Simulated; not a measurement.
Theory: DFT PBE, scalar-relativistic, plane waves, PAW. All cells share a 420 eV cutoff and Γ-centred k meshes spaced at most about 0.3 Å⁻¹ (about 0.25 or finer for metals, 2π included). No spin polarisation.

Temperature and zero-point effects are left out.

Two forms of GeSb₃Te were relaxed alike.

A.

```
Ge Sb Te
1.0
     5.36209    0.00000    0.00000
     0.00000    5.36209    0.00000
     0.00000    0.00000    5.36209
Ge Sb Te
1 3 1
Direct
  0.50000 0.50000 0.50000
  0.50000 0.50000 0.00000
  0.50000 0.00000 0.50000
  0.00000 0.50000 0.50000
  0.00000 0.00000 0.00000
```

B.

```
Ge Sb Te
1.0
     3.25399    1.87869    4.39904
    -3.25399    1.87869    4.39904
     0.00000   -3.75739    4.39904
Ge Sb Te
1 3 1
Direct
  0.50000 0.50000 0.50000
  0.50000 0.50000 0.00000
  0.00000 0.50000 0.50000
  0.50000 0.00000 0.50000
  0.00000 0.00000 0.00000
```

Task: Which would you expect to be lower, and how large is the difference?

Result: B is lower, by 297 meV/atom. A has the antiperovskite type, space group Pm-3m (No. 221), 30.8 Å³/atom and no gap on its mesh; B has space group R-3m (No. 166), 32.3 Å³/atom and no gap. Counting all near atoms (for each partner element, those within 1.25 times its shortest distance or 1.15 times the sum of covalent radii, where it is the nearest in units of that sum or under 1.3; the shortest distance is added where it is long for a bond), A has Ge 6, Sb 2, Te 12 from 3.8 Å and B has Ge 6, Sb 8, Te 6. The lower one is the more open, so pressure narrows the difference. Even the lower one lies +0.32 eV/atom against the reference forms of the elements (uncorrected), so neither is stable at this level. Both come from invented guesses. The lowest form computed isn't among them: it has space group P4mm (No. 99), 29.6 Å³/atom and lies 121 meV/atom below the best shown.

These runs have no spin–orbit coupling, which can matter for Sb and Te. Cells relaxed within their symmetry can be saddle points. Some structure types and database cells were kept out of the candidates from the start, so a known form may be missing.
